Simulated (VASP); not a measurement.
**Input and output of a VASP r²SCAN single-point calculation on AlAs (strained zincblende)**

INCAR

```
EDIFF = 1E-7
LCHARG = .FALSE.
ISIF = 2
ISMEAR = 0
NBANDS = 11
NSW = 0
LWAVE = .FALSE.
METAGGA = R2SCAN
LREAL = .FALSE.
ENCUT = 520
PREC = Accurate
SIGMA = 0.01
NELM = 120
IBRION = -1
LASPH = .TRUE.
ALGO = Normal
```

KPOINTS

```
KPOINTS created by Atomic Simulation Environment
0
Gamma
8 8 8
0 0 0
```

KPOINTS_OPT

```
special points
7
Reciprocal
0.0000000000 0.0000000000 0.0000000000 1
-0.5000000000 -0.5000000000 0.0000000000 1
-0.3750000000 -0.3750000000 0.2500000000 1
-0.3750000000 0.0000000000 0.3750000000 1
0.0000000000 0.0000000000 0.5000000000 1
-0.5000000000 -0.2500000000 0.2500000000 1
0.0000000000 0.5000000000 0.5000000000 1
```

POSCAR

```
Al As
 1.0000000000000000
     0.0000000000000000    2.7253676522000001    2.9424212194999999
     2.7253676522000001    0.0000000000000000    2.9424212194999999
     2.7253676522000001    2.7253676522000001    0.0000000000000000
 Al  As
   1   1
Cartesian
  0.0000000000000000  0.0000000000000000  0.0000000000000000
  1.3626838261000001  1.3626838261000001  1.4712106097500000
```

VASP ran with the recommended PBE PAW datasets (8 valence electrons in the cell).

Command

```
mpirun -np 1 vasp_std
```

OSZICAR

```
N       E                     dE             d eps       ncg     rms          rms(c)
DAV:   1     0.129391939757E+01    0.12939E+01   -0.31880E+03  1306   0.572E+02
DAV:   2    -0.228351731066E+02   -0.24129E+02   -0.23312E+02  1731   0.926E+01
DAV:   3    -0.238619775209E+02   -0.10268E+01   -0.10241E+01  1630   0.190E+01
DAV:   4    -0.238700964944E+02   -0.81190E-02   -0.81183E-02  1533   0.203E+00
DAV:   5    -0.238702542960E+02   -0.15780E-03   -0.15780E-03  1624   0.277E-01    0.451E+00
DAV:   6    -0.226290345233E+02    0.12412E+01   -0.63389E-01  1473   0.359E+00    0.263E+00
DAV:   7    -0.226301893539E+02   -0.11548E-02   -0.19219E-01  1429   0.205E+00    0.106E+00
DAV:   8    -0.226362652070E+02   -0.60759E-02   -0.11705E-02  1642   0.683E-01    0.213E-01
DAV:   9    -0.226361113428E+02    0.15386E-03   -0.15187E-03  1533   0.169E-01    0.137E-01
DAV:  10    -0.226361459652E+02   -0.34622E-04   -0.11442E-04  1520   0.826E-02    0.400E-02
DAV:  11    -0.226361436544E+02    0.23109E-05   -0.58789E-06  1498   0.120E-02    0.225E-02
DAV:  12    -0.226361442995E+02   -0.64519E-06   -0.40184E-06  1507   0.845E-03    0.459E-03
DAV:  13    -0.226361444609E+02   -0.16130E-06   -0.42098E-07  1448   0.291E-03    0.557E-04
DAV:  14    -0.226361444040E+02    0.56864E-07   -0.13884E-08   793   0.746E-04
   1 F= -.22636144E+02 E0= -.22636144E+02  d E =-.132721E-54
       N       E                     dE             ncg
DAV:   1     0.936744926488E+03   -0.16557E+04      154
DAV:   2     0.765809291800E+03   -0.17094E+03      215
DAV:   3     0.759574888678E+03   -0.62344E+01      203
DAV:   4     0.759532530839E+03   -0.42358E-01      214
DAV:   5     0.759531672183E+03   -0.85866E-03      192
DAV:   6     0.759531643994E+03   -0.28189E-04      214
DAV:   7     0.759531642942E+03   -0.10519E-05      192
DAV:   8     0.759531642903E+03   -0.39681E-07      192
```

From OUTCAR

```
k-points           NKPTS =     59   k-points in BZ     NKDIM =     59   number of bands    NBANDS=     11

   NELECT =       8.0000    total number of electrons

   dimension x,y,z NGX =    30 NGY =   30 NGZ =   30
   dimension x,y,z NGXF=    60 NGYF=   60 NGZF=   60

  energy-cutoff  :      520.00
  volume of cell :       43.71
      direct lattice vectors                 reciprocal lattice vectors
     0.000000000  2.725367652  2.942421219    -0.183461486  0.183461486  0.169928084
     2.725367652  0.000000000  2.942421219     0.183461486 -0.183461486  0.169928084
     2.725367652  2.725367652  0.000000000     0.183461486  0.183461486 -0.169928084

 k-points in reciprocal lattice and weights: KPOINTS created by Atomic Simulation Env
   0.00000000  0.00000000  0.00000000       0.002
   0.12500000  0.00000000  0.00000000       0.016
   0.25000000  0.00000000  0.00000000       0.016
   0.37500000  0.00000000  0.00000000       0.016
   0.50000000  0.00000000  0.00000000       0.008
   0.12500000  0.12500000  0.00000000       0.004
   0.25000000  0.12500000  0.00000000       0.016
   0.37500000  0.12500000  0.00000000       0.016
   ...

 E-fermi :   4.2557

 k-point     1 :       0.0000    0.0000    0.0000
  band No.  band energies     occupation
      1      -8.5410      2.00000
      2       3.6906      2.00000
      3       4.1482      2.00000
      4       4.1482      2.00000
      5       6.9620      0.00000
      6       8.7573      0.00000
      7       8.7573      0.00000
      8       8.8777      0.00000
      9      12.7609      0.00000
     10      13.9762      0.00000
     11      14.3520      0.00000

 k-point     2 :       0.1250    0.0000    0.0000
  band No.  band energies     occupation
      1      -8.3726      2.00000
      2       2.5727      2.00000
      3       3.6565      2.00000
      4       4.0167      2.00000
      5       7.5608      0.00000
      6       8.9847      0.00000
      7       9.0744      0.00000
      8       9.4379      0.00000
      9      12.3604      0.00000
     10      13.5673      0.00000
     11      14.6743      0.00000

 k-point     3 :       0.2500    0.0000    0.0000
  band No.  band energies     occupation
      1      -7.9037      2.00000
      2       0.5092      2.00000
      3       3.2220      2.00000
      4       3.7564      2.00000
      5       7.2026      0.00000
      6       9.3042      0.00000
      7       9.5797      0.00000
      8      11.2680      0.00000
      9      12.7603      0.00000
     10      13.1109      0.00000
     11      14.4846      0.00000

 k-point     4 :       0.3750    0.0000    0.0000
  band No.  band energies     occupation
      1      -7.2915      2.00000
      2      -1.1712      2.00000
      3       2.8851      2.00000
      4       3.5505      2.00000
      5       6.7767      0.00000
      6       9.1173      0.00000
      7       9.5803      0.00000
      8      12.5368      0.00000
      9      14.1788      0.00000
     10      14.1895      0.00000
     11      15.2849      0.00000

 k-point     5 :       0.5000    0.0000    0.0000
  band No.  band energies     occupation
      1      -6.9601      2.00000
      2      -1.8705      2.00000
      3       2.7621      2.00000
      4       3.4767      2.00000
      5       6.6193      0.00000
      6       9.0025      0.00000
      7       9.4717      0.00000
      8      12.5401      0.00000
      9      15.9963      0.00000
     10      16.1511      0.00000
     11      16.6418      0.00000

 k-point     6 :       0.1250    0.1250    0.0000
  band No.  band energies     occupation
      1      -8.3367      2.00000
      2       2.4144      2.00000
      3       3.6746      2.00000
      4       3.6746      2.00000
      5       8.2166      0.00000
      6       8.3561      0.00000
      7       9.5999      0.00000
      8       9.5999      0.00000
      9      11.1558      0.00000
     10      14.6208      0.00000
     11      14.9335      0.00000

 k-point     7 :       0.2500    0.1250    0.0000
  band No.  band energies     occupation
      1      -7.9834      2.00000
      2       0.9886      2.00000
      3       3.0754      2.00000
      4       3.3198      2.00000
      5       8.0879      0.00000
      6       8.8185      0.00000
      7      10.0160      0.00000
      8      10.3486      0.00000
      9      11.8837      0.00000
     10      14.3817      0.00000
     11      15.7955      0.00000

 k-point     8 :       0.3750    0.1250    0.0000
  band No.  band energies     occupation
      1      -7.4108      2.00000
      2      -0.6262      2.00000
      3       2.3715      2.00000
      4       3.1413      2.00000
      5       7.8668      0.00000
      6       8.6898      0.00000
      7      10.4947      0.00000
      8      11.2859      0.00000
      9      13.8680      0.00000
     10      14.9949      0.00000
     11      15.3712      0.00000

 k-point     9 :       0.5000    0.1250    0.0000
  band No.  band energies     occupation
      1      -6.9200      2.00000
      2      -1.6593      2.00000
      3       1.8974      2.00000
      4       3.1944      2.00000
      5       7.7371      0.00000
      6       8.5972      0.00000
      7      10.1467      0.00000
      8      12.9305      0.00000
      9      14.6073      0.00000
     10      16.1324      0.00000
     11      16.4050      0.00000

 k-point    10 :      -0.3750    0.1250    0.0000
  band No.  band energies     occupation
      1      -6.9952      2.00000
      2      -1.4768      2.00000
      3       1.7582      2.00000
      4       3.4494      2.00000
      5       7.7793      0.00000
      6       8.9088      0.00000
      7       9.8938      0.00000
      8      12.5527      0.00000
      9      13.7810      0.00000
     10      14.6242      0.00000
     11      17.1639      0.00000

 k-point    11 :      -0.2500    0.1250    0.0000
  band No.  band energies     occupation
      1      -7.5446      2.00000
      2      -0.1751      2.00000
      3       1.9868      2.00000
      4       3.8048      2.00000
      5       8.0338      0.00000
      6       9.3360      0.00000
      7       9.7040      0.00000
      8      10.9557      0.00000
      9      12.3227      0.00000
     10      14.5315      0.00000
     11      16.0478      0.00000

 k-point    12 :      -0.1250    0.1250    0.0000
  band No.  band energies     occupation
      1      -8.0841      2.00000
      2       1.5154      2.00000
      3       2.6430      2.00000
      4       4.0697      2.00000
      5       8.2956      0.00000
      6       8.6619      0.00000
      7       9.2252      0.00000
      8      10.4042      0.00000
      9      12.4143      0.00000
     10      13.6305      0.00000
     11      15.3732      0.00000

 k-point    13 :       0.2500    0.2500    0.0000
  band No.  band energies     occupation
      1      -7.7608      2.00000
      2       0.4438      2.00000
      3       2.8621      2.00000
      4       2.8621      2.00000
      5       7.2318      0.00000
      6       8.4239      0.00000
      7      11.4831      0.00000
      8      11.4831      0.00000
      9      11.8039      0.00000
     10      15.4262      0.00000
     11      17.0911      0.00000

 k-point    14 :       0.3750    0.2500    0.0000
  band No.  band energies     occupation
      1      -7.2966      2.00000
      2      -0.5786      2.00000
      3       2.0344      2.00000
      4       2.6131      2.00000
      5       7.1819      0.00000
      6       8.6363      0.00000
      7      11.1715      0.00000
      8      12.1332      0.00000
      9      14.3421      0.00000
     10      15.9983      0.00000
     11      17.3557      0.00000

 k-point    15 :       0.5000    0.2500    0.0000
  band No.  band energies     occupation
      1      -6.7965      2.00000
      2      -1.3683      2.00000
      3       0.9849      2.00000
      4       2.6478      2.00000
      5       7.3195      0.00000
      6      10.1726      0.00000
      7      11.0449      0.00000
      8      11.8459      0.00000
      9      15.1178      0.00000
     10      16.3244      0.00000
     11      17.7452      0.00000

 k-point    16 :      -0.3750    0.2500    0.0000
  band No.  band energies     occupation
      1      -6.6593      2.00000
      2      -1.4505      2.00000
      3       0.4257      2.00000
      4       2.9525      2.00000
      5       7.7328      0.00000
      6      10.3344      0.00000
      7      11.3194      0.00000
      8      12.4885      0.00000
      9      13.7754      0.00000
     10      13.8289      0.00000
     11      17.0737      0.00000

 ...

  Total        1.4885018      1.4885018     -0.0058859      0.0000000      0.0000000      0.0000000
  in kB       54.5600709     54.5600709     -0.2157424      0.0000000      0.0000000      0.0000000
  external PRESSURE =      36.3014664 kB  Pullay stress =       0.0000000 kB

 POSITION                                       TOTAL-FORCE (eV/Angst)
 -----------------------------------------------------------------------------------
      0.00000      0.00000      0.00000        -0.000000     -0.000000     -0.000000
      1.36268      1.36268      1.47121         0.000000      0.000000      0.000000
 -----------------------------------------------------------------------------------
    total drift:                                0.000002      0.000002      0.000002

  FREE ENERGIE OF THE ION-ELECTRON SYSTEM (eV)
  ---------------------------------------------------
  free  energy   TOTEN  =       -22.6361444040 eV

  energy  without entropy=      -22.6361444040  energy(sigma->0) =      -22.63614440
```

The gap between bands v and c is 1.45 eV, the least direct gap is 2.81 eV and the pressure is 3.6 GPa.

Band v is the last that the valence electrons fill when counted band by band, and c is the next.

The run took about 96 s on one core of a shared host (Intel Xeon Platinum 8488C) and held 0.19 GiB at most.
